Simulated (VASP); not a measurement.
# Al: generalised stacking fault

Al, Fm-3m (no. 225), 9 atoms in the cell. PBEsol, constrained relaxations along a path; PAW potentials Al (PBE set).

Path: generalised stacking fault, a/6<112> on {111}; Layers in the cell: 9.

## Input

INCAR:
```
SYSTEM = Al
ALGO = Normal
EDIFF = 1E-6
EDIFFG = -0.02
ENCUT = 300
GGA = PS
IBRION = 2
ISIF = 2
ISMEAR = 1
ISYM = 2
KPAR = 8
LASPH = .TRUE.
LCHARG = .FALSE.
LREAL = .FALSE.
LWAVE = .FALSE.
NELM = 100
NSW = 100
POTIM = 0.5
PREC = Normal
SIGMA = 0.2
```

KPOINTS:
```
k-points
0
Gamma
  17 17 2
```

POSCAR.step1:
```
Al
1.0
    2.8635066922      0.0000000000      0.0000000000
    1.4317533461      2.4798695393      0.0000000000
    0.0000000000      0.0000000000     21.0423908125
Al
9
Selective dynamics
Direct
    0.3333333333      0.3333333333      0.0000000000  F F T
   -0.3333333333      0.6666666667      0.1111111111  F F T
    0.0000000000      0.0000000000      0.2222222222  F F T
    0.3333333333      0.3333333333      0.3333333333  F F T
   -0.3333333333      0.6666666667      0.4444444444  F F T
    0.0000000000      0.0000000000      0.5555555556  F F T
    0.3333333333      0.3333333333      0.6666666667  F F T
   -0.3333333333      0.6666666667      0.7777777778  F F T
    0.0000000000      0.0000000000      0.8888888889  F F T
```

POSCAR.step2:
```
Al
1.0
    2.8635066922      0.0000000000      0.0000000000
    1.4317533461      2.4798695393      0.0000000000
    0.2863506692      0.1653246360     21.0423908125
Al
9
Selective dynamics
Direct
    0.3333333333      0.3333333333      0.0000000000  F F T
   -0.3407407407      0.6592592593      0.1111111111  F F T
   -0.0148148148     -0.0148148148      0.2222222222  F F T
    0.3111111111      0.3111111111      0.3333333333  F F T
   -0.3629629630      0.6370370370      0.4444444444  F F T
   -0.0370370370     -0.0370370370      0.5555555556  F F T
    0.2888888889      0.2888888889      0.6666666667  F F T
   -0.3851851852      0.6148148148      0.7777777778  F F T
   -0.0592592593     -0.0592592593      0.8888888889  F F T
```

POSCAR.step3:
```
Al
1.0
    2.8635066922      0.0000000000      0.0000000000
    1.4317533461      2.4798695393      0.0000000000
    0.5727013384      0.3306492719     21.0423908125
Al
9
Selective dynamics
Direct
    0.3333333333      0.3333333333      0.0000000000  F F T
   -0.3481481481      0.6518518519      0.1111111111  F F T
   -0.0296296296     -0.0296296296      0.2222222222  F F T
    0.2888888889      0.2888888889      0.3333333333  F F T
   -0.3925925926      0.6074074074      0.4444444444  F F T
   -0.0740740741     -0.0740740741      0.5555555556  F F T
    0.2444444444      0.2444444444      0.6666666667  F F T
   -0.4370370370      0.5629629630      0.7777777778  F F T
   -0.1185185185     -0.1185185185      0.8888888889  F F T
```

POSCAR.step4:
```
Al
1.0
    2.8635066922      0.0000000000      0.0000000000
    1.4317533461      2.4798695393      0.0000000000
    0.7158766730      0.4133115899     21.0423908125
Al
9
Selective dynamics
Direct
    0.3333333333      0.3333333333      0.0000000000  F F T
   -0.3518518519      0.6481481481      0.1111111111  F F T
   -0.0370370370     -0.0370370370      0.2222222222  F F T
    0.2777777778      0.2777777778      0.3333333333  F F T
   -0.4074074074      0.5925925926      0.4444444444  F F T
   -0.0925925926     -0.0925925926      0.5555555556  F F T
    0.2222222222      0.2222222222      0.6666666667  F F T
   -0.4629629630      0.5370370370      0.7777777778  F F T
   -0.1481481481     -0.1481481481      0.8888888889  F F T
```

POSCAR.step5:
```
Al
1.0
    2.8635066922      0.0000000000      0.0000000000
    1.4317533461      2.4798695393      0.0000000000
    0.8590520076      0.4959739079     21.0423908125
Al
9
Selective dynamics
Direct
    0.3333333333      0.3333333333      0.0000000000  F F T
   -0.3555555556      0.6444444444      0.1111111111  F F T
   -0.0444444444     -0.0444444444      0.2222222222  F F T
    0.2666666667      0.2666666667      0.3333333333  F F T
   -0.4222222222      0.5777777778      0.4444444444  F F T
   -0.1111111111     -0.1111111111      0.5555555556  F F T
    0.2000000000      0.2000000000      0.6666666667  F F T
   -0.4888888889      0.5111111111      0.7777777778  F F T
   -0.1777777778     -0.1777777778      0.8888888889  F F T
```

POSCAR.step6:
```
Al
1.0
    2.8635066922      0.0000000000      0.0000000000
    1.4317533461      2.4798695393      0.0000000000
    1.1454026769      0.6612985438     21.0423908125
Al
9
Selective dynamics
Direct
    0.3333333333      0.3333333333      0.0000000000  F F T
   -0.3629629630      0.6370370370      0.1111111111  F F T
   -0.0592592593     -0.0592592593      0.2222222222  F F T
    0.2444444444      0.2444444444      0.3333333333  F F T
   -0.4518518519      0.5481481481      0.4444444444  F F T
   -0.1481481481     -0.1481481481      0.5555555556  F F T
    0.1555555556      0.1555555556      0.6666666667  F F T
   -0.5407407407      0.4592592593      0.7777777778  F F T
   -0.2370370370     -0.2370370370      0.8888888889  F F T
```

POSCAR.step7:
```
Al
1.0
    2.8635066922      0.0000000000      0.0000000000
    1.4317533461      2.4798695393      0.0000000000
    1.4317533461      0.8266231798     21.0423908125
Al
9
Selective dynamics
Direct
    0.3333333333      0.3333333333      0.0000000000  F F T
   -0.3703703704      0.6296296296      0.1111111111  F F T
   -0.0740740741     -0.0740740741      0.2222222222  F F T
    0.2222222222      0.2222222222      0.3333333333  F F T
   -0.4814814815      0.5185185185      0.4444444444  F F T
   -0.1851851852     -0.1851851852      0.5555555556  F F T
    0.1111111111      0.1111111111      0.6666666667  F F T
   -0.5925925926      0.4074074074      0.7777777778  F F T
   -0.2962962963     -0.2962962963      0.8888888889  F F T
```

Commands (each step's output is kept before the next begins):
```
cat potpaw_PBE.64/Al/POTCAR > POTCAR
# POSCAR: c tilted by 0 of a/6<112> on {111}
cp POSCAR.step1 POSCAR
mpirun -np 8 vasp_std > vasp.out
# POSCAR: c tilted by 0.2 of a/6<112> on {111}
cp POSCAR.step2 POSCAR
mpirun -np 8 vasp_std > vasp.out
# POSCAR: c tilted by 0.4 of a/6<112> on {111}
cp POSCAR.step3 POSCAR
mpirun -np 8 vasp_std > vasp.out
# POSCAR: c tilted by 0.5 of a/6<112> on {111}
cp POSCAR.step4 POSCAR
mpirun -np 8 vasp_std > vasp.out
# POSCAR: c tilted by 0.6 of a/6<112> on {111}
cp POSCAR.step5 POSCAR
mpirun -np 8 vasp_std > vasp.out
# POSCAR: c tilted by 0.8 of a/6<112> on {111}
cp POSCAR.step6 POSCAR
mpirun -np 8 vasp_std > vasp.out
# POSCAR: c tilted by 1 of a/6<112> on {111}
cp POSCAR.step7 POSCAR
mpirun -np 8 vasp_std > vasp.out
```

## Result

- Unstable fault energy (mJ/m²): 164
- Energy at the end of the slip (mJ/m²): 105
- Ionic steps, all stages: 46
- Electronic steps, all stages: 377

Energy along the slip:

| Share of the slip | Fault energy (mJ/m²) |
|---|---|
| 0 | 0 |
| 0.2 | 52 |
| 0.4 | 130 |
| 0.5 | 153 |
| 0.6 | 163 |
| 0.8 | 141 |
| 1 | 105 |

Limits: the faults repeat once a cell, and the in-plane lattice is that of the given cell.

VASP 6.6.1 took 228 s on 8 cores (AMD EPYC 9R45 (Zen 5)), a shared host.
